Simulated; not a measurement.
Computed with DFT PBE, scalar-relativistic, plane waves, PAW. All cells share a 420 eV cutoff and Γ-centred k meshes spaced at most about 0.3 Å⁻¹ (about 0.25 or finer for metals, 2π included). No spin polarisation.

These are static total energies at zero pressure.

Compare these two cells of Zr2TiN3, each relaxed at this level.

A.

```xyz
6
Lattice="-1.5937 1.5937 6.7438 1.5937 -1.5937 6.7438 1.5937 1.5937 -6.7438" Properties=species:S:1:pos:R:3 pbc="T T T"
Zr    0.0000    0.0000    8.9145
Zr    0.0000    0.0000    4.5730
Ti    0.0000    0.0000    0.0000
N     0.0000    0.0000   11.2745
N     0.0000    0.0000    6.7438
N     0.0000    0.0000    2.2130
```

B.

```xyz
6
Lattice="3.1783 0.0000 0.0000 -1.5892 2.7525 0.0000 0.0000 0.0000 7.7482" Properties=species:S:1:pos:R:3 pbc="T T T"
Zr    1.5892    0.9175    6.3929
Zr    0.0000    1.8350    1.3554
Ti    0.0000    0.0000    3.8741
N     0.0000    1.8350    5.0579
N     1.5892    0.9175    2.6903
N     0.0000    0.0000    0.0000
```

Problem. Which placement of the atoms is lower in energy, and by how much?

Solution. B is lower, by 10 meV/atom. The two share one framework of sites and differ in which element sits where. A has Zr and Ti ordered on rock salt sites, space group I4/mmm (No. 139), 11.4 Å³/atom and no gap on its mesh; B has Zr and Ti ordered on rock salt sites, space group P-3m1 (No. 164), 11.3 Å³/atom and no gap. Counting N atoms around Ti and Zr (those within 1.25 times the shortest such distance or 1.15 times the sum of covalent radii), A and B both have Zr 6, Ti 6. In A, around Zr lie 6 N at 2.17–2.36 Å, 4 Ti at 3.13 Å and 8 Zr at 3.19–3.29 Å; Ti is surrounded by 6 N at 2.21–2.25 Å and 8 Zr at 3.13 Å; around N on a site of symmetry 4mm lie 1 Ti at 2.21 Å and 5 Zr at 2.25–2.36 Å; 1 more site not described. In B, Zr is surrounded by 6 N at 2.27–2.28 Å, 3 Ti at 3.12 Å and 9 Zr at 3.18–3.27 Å; around Ti lie 6 N at 2.18 Å and 6 Zr at 3.12 Å; N on a site of symmetry 3m is surrounded by 3 Ti at 2.18 Å and 3 Zr at 2.27 Å; 1 more site not described. Both come from invented guesses. Shaken at random and relaxed again, B came back. Checks on B: no imaginary mode at Γ (other wave vectors untested).

For metals, differences of a few meV/atom aren't resolved. Cells without such a test can be saddle points.
